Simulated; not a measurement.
**Structures of PbIBr: which is lowest?**

Plane-wave DFT with scalar-relativistic PAW potentials, cutoff 420 eV, Γ-centred meshes chosen by cell and gap, Gaussian smearing with energies taken to zero width. Every cell was relaxed (cell and atoms) in a run of its own, within the symmetry of its start. Functional: PBE.

Relaxed structures (starts from databases or built by putting these elements on another compound's sites):
A. P6_3/mmc, 6 atoms in the computed cell, a = 5.603 Å, c = 7.484 Å; sites (symmetry × multiplicity) Pb -3m. × 2, I -6m2 × 2, Br -6m2 × 2; start: built
B. P4/nmm, 6 atoms in the computed cell, a = 4.955 Å, c = 8.431 Å; sites (symmetry × multiplicity) Pb 4mm × 2, I 4mm × 2, Br -4m2 × 2; start: built

Task: Rank them by energy. Could pressure change the order?

Result:
| structure | group | E − E(lowest) (meV/atom) | V (Å³/atom) | gap on mesh (eV) |
| --- | --- | --- | --- | --- |
| B | P4/nmm | 0.0 | 34.49 | 2.42 |
| A | P6_3/mmc | 589 | 33.91 | 0.00 |

B is lowest, 589 meV/atom under A. The two lowest differ in volume by under 3 %, too little for a first-order estimate of what pressure does to that pair (other pairs aren't weighed here); with rigid cells even 3 % in favour of the higher one would need about 91 GPa. Other structures may lie lower than all of these, and vibrations aren't counted.

Spin-orbit coupling is left out, which matters for the bands of heavy elements. For Tl, Pb and Bi spin-orbit coupling shifts energies too.

Run times: of two timed runs behind this (PBE cell relaxation; inputs of 6 atoms), the shorter needed 67 s of wall time and the longer 2.2 min, on one thread of Arm Neoverse V1 or Arm Neoverse V2. Launch command: `dft run input.yaml --threads 1 --pin off --max-ram 2560MiB --backend cpu --events-out ev --progress --plain --runs-dir out`. The hosts were shared with other jobs. The program was a development build.
